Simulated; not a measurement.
# CrCuSe$_{2}$, a known structure type with other elements, at an estimated volume

```
CELL_PARAMETERS angstrom
1.79939 3.11664 0.00000
-1.79939 3.11664 0.00000
-1.79939 1.03888 6.91228
ATOMIC_POSITIONS crystal
Cu 0.15290 0.69420 0.45870
Cr 0.00000 0.00000 0.00000
Se 0.26940 0.46120 0.80820
Se 0.73350 0.53300 0.20050
```

The numbers come from plane-wave PAW DFT: r2SCAN, spin-orbit coupling, 500 eV, 6×6×6 Γ-centred k points, cold occupations (width 0.0429 eV). Nothing was relaxed.

The state carries no moments; the state need not be the lowest.

Formation energy: 0.04 eV an atom against the elements' usual phases (free molecules for gases, crystals otherwise, with no correction for O₂ or N₂), too near zero to call. Relaxing would lower it.
Stress: The pressure is -5.8 GPa (compression positive), so with the atoms held at these fractions the cell would first shrink; the forces are large, so a full relaxation may end otherwise. The principal stresses -7.7, -4.8, -4.8 GPa differ, so its shape would change too.
Electronic structure: It is a metal, with about 6.3 states/eV a cell as the mean within 0.25 eV of the Fermi level, mostly Cr d (82 %) and Se p (12 %).
Charges: Bader charges in e: Cr +1.12, Cu +0.44, Se -0.84 to -0.72. In the mean Cr gives up most and Se takes most.
Forces: The largest is on Se4: 1.14 eV/Å, components (0.00, 0.00, 1.14). It makes 124° with the line to a nearest neighbour, Cr2 at 2.50 Å.

Origin: a known structure type with other elements, at an estimated volume, so it need not be a known compound. Caveats: started without moments under time reversal, so no moment could form; the k mesh is coarse if the cell is a metal.

The run behind this (4 atoms in its input) took 2.4 min of wall time on 2 threads (processor not recorded). The command was `dft run input.yaml --threads 2 --pin off --max-ram 5120MiB --backend cpu --events-out ev --progress --plain --runs-dir out`. The program was a development build.
